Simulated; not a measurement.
A simulated pattern of a form of LiAg. Kinematic powder pattern with Cu Kα radiation (1.5418 Å), neutral-atom form factors and the Lorentz–polarisation factor, no thermal motion; peaks from 8° to 90° over 1 % of the strongest.

```tsv
2θ (°)	d (Å)	I (%)
28.09	3.177	100
40.14	2.247	90
49.70	1.834	26
58.06	1.589	14
65.72	1.421	32
72.94	1.297	29
86.68	1.123	9.2
```

The cell is a computed one, relaxed with DFT PBE, scalar-relativistic, plane waves, PAW, from a structure search; it needn't be the ground state.

Question: Which cell and structure give it?

Answer: Space group Pm-3m (No. 221), cubic, a = 3.177 Å. Li is surrounded by 8 Ag at 2.75 Å and 6 Li at 3.18 Å; Ag has 8 Li at 2.75 Å and 6 Ag at 3.18 Å.

```cif
data_structure
_symmetry_space_group_name_H-M 'Pm-3m'
_symmetry_Int_Tables_number 221
_cell_length_a 3.1771
_cell_length_b 3.1771
_cell_length_c 3.1771
_cell_angle_alpha 90.000
_cell_angle_beta 90.000
_cell_angle_gamma 90.000
_cell_volume 32.07
loop_
_atom_site_label
_atom_site_type_symbol
_atom_site_symmetry_multiplicity
_atom_site_Wyckoff_symbol
_atom_site_fract_x
_atom_site_fract_y
_atom_site_fract_z
_atom_site_occupancy
Li1 Li 1 a 0.00000 0.00000 0.00000 1
Ag1 Ag 1 b 0.50000 0.50000 0.50000 1
```

This is the computed cell; others can give like lines, and the light atoms scatter too little for the pattern to fix their sites.

Time and hardware: one of the runs behind this, the PBE cell relaxation (8 atoms in its input), took 2 min (wall time) on one thread of Intel Xeon at 2.7 GHz, with a peak memory of 0.5 GiB. Launch command: `dft run input.yaml --threads 1 --pin off --max-ram 2560MiB --backend cpu --events-out ev --progress --plain --runs-dir out`. The host was shared, and the program was a development build.
